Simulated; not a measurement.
## Structure search for LiSc2AlN2

Theory: DFT PBE, scalar-relativistic, plane waves, PAW. All cells share a 420 eV cutoff and Γ-centred k meshes spaced at most about 0.3 Å⁻¹ (about 0.25 or finer for metals, 2π included). No spin polarisation.

Energies over the elements count from the elements' standard structures at the same level (N₂ as a molecule), with no fitted energy shifts.

Temperature and zero-point effects are left out. Larger cells and other orderings weren't all tried, so the list isn't exhaustive.

Invented guesses were relaxed alike, and ends that match in structure were merged. ΔE counts from the first row. Coordination counts N atoms around Al, Li and Sc (those within 1.25 times the shortest such distance or 1.15 times the sum of covalent radii; the shortest distance is added where it is long for a bond).

| # | reached from | type and space group | atoms | Å³/atom | coordination | ΔE (meV/atom) | gap on mesh (eV) |
| --- | --- | --- | --- | --- | --- | --- | --- |
| 1 | LuNi2B2C type (I4/mmm) | I4/mmm (No. 139) | 6 | 13.4 | Li 2, Sc 4, Al 2 | 0 | 0.00 |
| 2 | LiTbCu2P2 type (P-3m1) | P-3m1 (No. 164) | 6 | 15.5 | Li 6 from 2.4 Å, Sc 3, Al 6 from 4.0 Å | 189 | 0.00 |
| 3 | CeSi2Mo2C type (P4/mmm) | P4/mmm (No. 123) | 6 | 15.2 | Li 8 from 3.7 Å, Sc 4, Al 4 | 270 | 0.00 |

The lowest: Space group I4/mmm (No. 139), tetragonal, a = 4.428 Å, c = 8.181 Å. Around Li lie 2 N at 2.13 Å and 8 Sc at 3.01 Å; around Sc lie 4 N at 2.22 Å, 4 Al at 3.01 Å, 4 Li at 3.01 Å and 4 Sc at 3.13 Å; Al has 2 N at 1.96 Å and 8 Sc at 3.01 Å; N has 1 Al at 1.96 Å, 1 Li at 2.13 Å and 4 Sc at 2.22 Å. Its energy over the elements is −1.09 eV/atom. Whether it is stable depends on the other phases of the system, which aren't compared here. An observed structure of this formula, if there is one, may be missing.

```
CELL_PARAMETERS angstrom
-2.21402 2.21402 4.09031
2.21402 -2.21402 4.09031
2.21402 2.21402 -4.09031
ATOMIC_POSITIONS crystal
Li 0.00000 0.00000 0.00000
Sc 0.75000 0.25000 0.50000
Sc 0.25000 0.75000 0.50000
Al 0.50000 0.50000 0.00000
N 0.26002 0.26002 0.00000
N 0.73998 0.73998 0.00000
```

The second: Space group P-3m1 (No. 164), trigonal, a = 3.266 Å, c = 10.093 Å. Li has 6 N at 2.40 Å and 6 Sc at 2.95 Å; around Sc lie 3 N at 2.04 Å, 3 Li at 2.95 Å, 6 Sc at 3.27 Å and 3 Al at 3.36 Å; Al has 6 Al at 3.27 Å and 6 Sc at 3.36 Å; around N lie 3 Sc at 2.04 Å and 3 Li at 2.40 Å. Counting N atoms around Al, Li and Sc, the first has Li 2, Sc 4, Al 2 and the second has Li 6 from 2.4 Å, Sc 3, Al 6 from 4.0 Å. Cells relaxed within their symmetry can be saddle points. Some structure types and database cells were kept out of the candidates from the start, so a known form may be missing.
